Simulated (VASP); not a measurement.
## CaF2 (strained fluorite): a PBE single-point calculation in VASP

INCAR

```
NSW = 0
LWAVE = .FALSE.
ISMEAR = -1
GGA = PE
ISIF = 2
LREAL = .FALSE.
SIGMA = 0.02
PREC = Accurate
LELF = .TRUE.
LASPH = .TRUE.
NBANDS = 19
LCHARG = .TRUE.
ENCUT = 520
IBRION = -1
EDIFF = 1E-7
NELM = 120
```

KPOINTS

```
KPOINTS created by Atomic Simulation Environment
0
Gamma
8 8 8
0 0 0
```

KPOINTS_OPT

```
special points
7
Reciprocal
0.0000000000 0.0000000000 0.0000000000 1
0.5000000000 0.0000000000 0.5000000000 1
0.6250000000 0.2500000000 0.6250000000 1
0.3750000000 0.3750000000 0.7500000000 1
0.5000000000 0.5000000000 0.5000000000 1
0.5000000000 0.2500000000 0.7500000000 1
0.0000000000 0.5000000000 0.5000000000 1
```

POSCAR

```
Ca F
 1.0000000000000000
     0.0000000000000000    2.6108092543999999    2.6108092543999999
     2.6108092543999999    0.0000000000000000    2.6108092543999999
     2.6108092543999999    2.6108092543999999    0.0000000000000000
 Ca  F
   1   2
Cartesian
  0.0000000000000000  0.0000000000000000  0.0000000000000000
  1.3054046271999999  1.3054046271999999  1.3054046271999999
  3.9162138816000005  3.9162138816000005  3.9162138816000005
```

VASP ran with the recommended PBE PAW datasets (24 valence electrons in the cell).

Command

```
mpirun -np 1 vasp_std
```

OSZICAR

```
N       E                     dE             d eps       ncg     rms          rms(c)
DAV:   1     0.220258173239E+03    0.22026E+03   -0.13812E+04  1102   0.131E+03
DAV:   2    -0.746024667615E+01   -0.22772E+03   -0.22164E+03  1285   0.359E+02
DAV:   3    -0.179763972235E+02   -0.10516E+02   -0.10471E+02  1240   0.821E+01
DAV:   4    -0.183190083391E+02   -0.34261E+00   -0.34196E+00  1707   0.120E+01
DAV:   5    -0.183211169743E+02   -0.21086E-02   -0.21082E-02  1213   0.107E+00    0.800E+00
DAV:   6    -0.169915920166E+02    0.13295E+01   -0.50646E+00  1174   0.164E+01    0.283E+00
DAV:   7    -0.169873013890E+02    0.42906E-02   -0.13007E-01  1277   0.353E+00    0.167E+00
DAV:   8    -0.170043128283E+02   -0.17011E-01   -0.39135E-02  1203   0.215E+00    0.229E-01
DAV:   9    -0.170057226927E+02   -0.14099E-02   -0.68671E-03  1278   0.723E-01    0.123E-01
DAV:  10    -0.170063462485E+02   -0.62356E-03   -0.11734E-03  1159   0.279E-01    0.202E-02
DAV:  11    -0.170064193669E+02   -0.73118E-04   -0.12589E-04  1231   0.822E-02    0.822E-03
DAV:  12    -0.170064218444E+02   -0.24775E-05   -0.64924E-06  1511   0.287E-02    0.231E-03
DAV:  13    -0.170064222026E+02   -0.35826E-06   -0.16507E-06  1228   0.101E-02    0.167E-03
DAV:  14    -0.170064222014E+02    0.12865E-08   -0.20930E-07  1178   0.329E-03
   1 F= -.17006422E+02 E0= -.17006422E+02  d E =-.184251E-10
       N       E                     dE             ncg
DAV:   1     0.133022140351E+04   -0.59966E+04      266
DAV:   2    -0.176699676789E+03   -0.15069E+04      306
DAV:   3    -0.251529354552E+03   -0.74830E+02      290
DAV:   4    -0.254437165149E+03   -0.29078E+01      426
DAV:   5    -0.254458217535E+03   -0.21052E-01      296
DAV:   6    -0.254459977148E+03   -0.17596E-02      385
DAV:   7    -0.254459979850E+03   -0.27025E-05      307
DAV:   8    -0.254459979912E+03   -0.61961E-07      282
```

From OUTCAR

```
k-points           NKPTS =     29   k-points in BZ     NKDIM =     29   number of bands    NBANDS=     19

   NELECT =      24.0000    total number of electrons

   dimension x,y,z NGX =    28 NGY =   28 NGZ =   28
   dimension x,y,z NGXF=    56 NGYF=   56 NGZF=   56

  energy-cutoff  :      520.00
  volume of cell :       35.59
      direct lattice vectors                 reciprocal lattice vectors
     0.000000000  2.610809254  2.610809254    -0.191511501  0.191511501  0.191511501
     2.610809254  0.000000000  2.610809254     0.191511501 -0.191511501  0.191511501
     2.610809254  2.610809254  0.000000000     0.191511501  0.191511501 -0.191511501

 k-points in reciprocal lattice and weights: KPOINTS created by Atomic Simulation Env
   0.00000000  0.00000000  0.00000000       0.002
   0.12500000  0.00000000  0.00000000       0.016
   0.25000000  0.00000000  0.00000000       0.016
   0.37500000  0.00000000  0.00000000       0.016
   0.50000000  0.00000000  0.00000000       0.008
   0.12500000  0.12500000  0.00000000       0.012
   0.25000000  0.12500000  0.00000000       0.047
   0.37500000  0.12500000  0.00000000       0.047
   ...

 E-fermi :   0.2156

 k-point     1 :       0.0000    0.0000    0.0000
  band No.  band energies     occupation
      1     -35.5924      2.00000
      2     -20.4644      2.00000
      3     -19.4750      2.00000
      4     -16.5191      2.00000
      5     -16.5191      2.00000
      6     -16.5191      2.00000
      7      -2.7549      2.00000
      8      -2.7549      2.00000
      9      -2.7549      2.00000
     10      -0.4560      2.00000
     11      -0.4560      2.00000
     12      -0.4560      2.00000
     13       7.9382      0.00000
     14       9.4880      0.00000
     15       9.4880      0.00000
     16      12.1509      0.00000
     17      12.1509      0.00000
     18      12.1509      0.00000
     19      17.9223      0.00000

 k-point     2 :       0.1250    0.0000    0.0000
  band No.  band energies     occupation
      1     -35.5821      2.00000
      2     -20.5207      2.00000
      3     -19.5302      2.00000
      4     -16.5302      2.00000
      5     -16.5302      2.00000
      6     -16.4319      2.00000
      7      -2.6663      2.00000
      8      -2.6663      2.00000
      9      -2.5780      2.00000
     10      -0.6648      2.00000
     11      -0.5414      2.00000
     12      -0.5414      2.00000
     13       8.3627      0.00000
     14       9.5374      0.00000
     15       9.5374      0.00000
     16      11.9668      0.00000
     17      12.0930      0.00000
     18      12.0930      0.00000
     19      17.2374      0.00000

 k-point     3 :       0.2500    0.0000    0.0000
  band No.  band energies     occupation
      1     -35.5571      2.00000
      2     -20.6198      2.00000
      3     -19.7059      2.00000
      4     -16.5566      2.00000
      5     -16.5566      2.00000
      6     -16.2077      2.00000
      7      -2.4385      2.00000
      8      -2.4385      2.00000
      9      -2.1605      2.00000
     10      -1.1029      2.00000
     11      -0.7528      2.00000
     12      -0.7528      2.00000
     13       9.2690      0.00000
     14       9.6491      0.00000
     15       9.6491      0.00000
     16      11.6908      0.00000
     17      11.9558      0.00000
     18      11.9558      0.00000
     19      16.0146      0.00000

 k-point     4 :       0.3750    0.0000    0.0000
  band No.  band energies     occupation
      1     -35.5319      2.00000
      2     -20.6675      2.00000
      3     -19.9342      2.00000
      4     -16.5828      2.00000
      5     -16.5828      2.00000
      6     -15.9709      2.00000
      7      -2.1769      2.00000
      8      -2.1769      2.00000
      9      -1.7624      2.00000
     10      -1.4712      2.00000
     11      -0.9853      2.00000
     12      -0.9853      2.00000
     13       9.7488      0.00000
     14       9.7488      0.00000
     15      10.0263      0.00000
     16      11.5393      0.00000
     17      11.8228      0.00000
     18      11.8228      0.00000
     19      15.2595      0.00000

 k-point     5 :       0.5000    0.0000    0.0000
  band No.  band energies     occupation
      1     -35.5215      2.00000
      2     -20.6673      2.00000
      3     -20.0485      2.00000
      4     -16.5935      2.00000
      5     -16.5935      2.00000
      6     -15.8705      2.00000
      7      -2.0483      2.00000
      8      -2.0483      2.00000
      9      -1.6318      2.00000
     10      -1.5813      2.00000
     11      -1.0983      2.00000
     12      -1.0983      2.00000
     13       9.7858      0.00000
     14       9.7858      0.00000
     15      10.4653      0.00000
     16      11.2406      0.00000
     17      11.7697      0.00000
     18      11.7697      0.00000
     19      15.1952      0.00000

 k-point     6 :       0.1250    0.1250    0.0000
  band No.  band energies     occupation
      1     -35.5787      2.00000
      2     -20.5436      2.00000
      3     -19.5399      2.00000
      4     -16.5469      2.00000
      5     -16.5469      2.00000
      6     -16.3812      2.00000
      7      -2.6773      2.00000
      8      -2.6773      2.00000
      9      -2.4276      2.00000
     10      -0.9821      2.00000
     11      -0.4422      2.00000
     12      -0.4422      2.00000
     13       8.5009      0.00000
     14       9.4676      0.00000
     15       9.6338      0.00000
     16      11.9280      0.00000
     17      12.0494      0.00000
     18      12.0494      0.00000
     19      17.6512      0.00000

 k-point     7 :       0.2500    0.1250    0.0000
  band No.  band energies     occupation
      1     -35.5586      2.00000
      2     -20.6315      2.00000
      3     -19.6677      2.00000
      4     -16.5773      2.00000
      5     -16.5452      2.00000
      6     -16.2207      2.00000
      7      -2.5297      2.00000
      8      -2.5154      2.00000
      9      -2.0101      2.00000
     10      -1.4742      2.00000
     11      -0.5570      2.00000
     12      -0.5205      2.00000
     13       9.0842      0.00000
     14       9.6513      0.00000
     15       9.7874      0.00000
     16      11.5951      0.00000
     17      11.9286      0.00000
     18      11.9891      0.00000
     19      16.7365      0.00000

 k-point     8 :       0.3750    0.1250    0.0000
  band No.  band energies     occupation
      1     -35.5335      2.00000
      2     -20.6764      2.00000
      3     -19.9059      2.00000
      4     -16.6035      2.00000
      5     -16.5129      2.00000
      6     -16.0364      2.00000
      7      -2.3095      2.00000
      8      -2.2922      2.00000
      9      -1.8547      2.00000
     10      -1.5214      2.00000
     11      -0.7829      2.00000
     12      -0.7374      2.00000
     13       9.2442      0.00000
     14       9.8951      0.00000
     15      10.2684      0.00000
     16      11.3472      0.00000
     17      11.8028      0.00000
     18      12.1126      0.00000
     19      15.7517      0.00000

 k-point     9 :       0.5000    0.1250    0.0000
  band No.  band energies     occupation
      1     -35.5181      2.00000
      2     -20.6449      2.00000
      3     -20.1163      2.00000
      4     -16.6102      2.00000
      5     -16.4921      2.00000
      6     -15.9224      2.00000
      7      -2.2820      2.00000
      8      -2.0463      2.00000
      9      -1.9473      2.00000
     10      -1.2303      2.00000
     11      -1.0253      2.00000
     12      -0.8799      2.00000
     13       9.3387      0.00000
     14       9.8954      0.00000
     15      10.4882      0.00000
     16      11.2563      0.00000
     17      11.7405      0.00000
     18      12.3334      0.00000
     19      15.3825      0.00000

 k-point    10 :      -0.3750    0.1250    0.0000
  band No.  band energies     occupation
      1     -35.5215      2.00000
      2     -20.6408      2.00000
      3     -20.0864      2.00000
      4     -16.5939      2.00000
      5     -16.4890      2.00000
      6     -15.9646      2.00000
      7      -2.3803      2.00000
      8      -1.9380      2.00000
      9      -1.8328      2.00000
     10      -1.3656      2.00000
     11      -1.2240      2.00000
     12      -0.6992      2.00000
     13       9.3661      0.00000
     14       9.8027      0.00000
     15      10.4573      0.00000
     16      11.2759      0.00000
     17      11.7757      0.00000
     18      12.3175      0.00000
     19      15.4427      0.00000

 ...

  Total        4.1596607      4.1596607      4.1596607      0.0000000      0.0000000     -0.0000000
  in kB      187.2462202    187.2462202    187.2462202      0.0000000      0.0000000     -0.0000000
  external PRESSURE =     187.2462202 kB  Pullay stress =       0.0000000 kB

 POSITION                                       TOTAL-FORCE (eV/Angst)
 -----------------------------------------------------------------------------------
      0.00000      0.00000      0.00000        -0.000000      0.000000     -0.000000
      1.30540      1.30540      1.30540        -0.000000     -0.000000     -0.000000
      3.91621      3.91621      3.91621         0.000000      0.000000      0.000000
 -----------------------------------------------------------------------------------
    total drift:                                0.000000      0.000000      0.000000

  FREE ENERGIE OF THE ION-ELECTRON SYSTEM (eV)
  ---------------------------------------------------
  free  energy   TOTEN  =       -17.0064222014 eV

  energy  without entropy=      -17.0064222013  energy(sigma->0) =      -17.00642220
```

* gap between bands v and c: 8.12 eV
* least direct gap: 8.39 eV
* pressure: 18.7 GPa

Band v is the last that the valence electrons fill when counted band by band, and c is the next.

The run took about 11 s on one core of a shared host (Intel Xeon 6975P-C) and held 0.17 GiB at most.
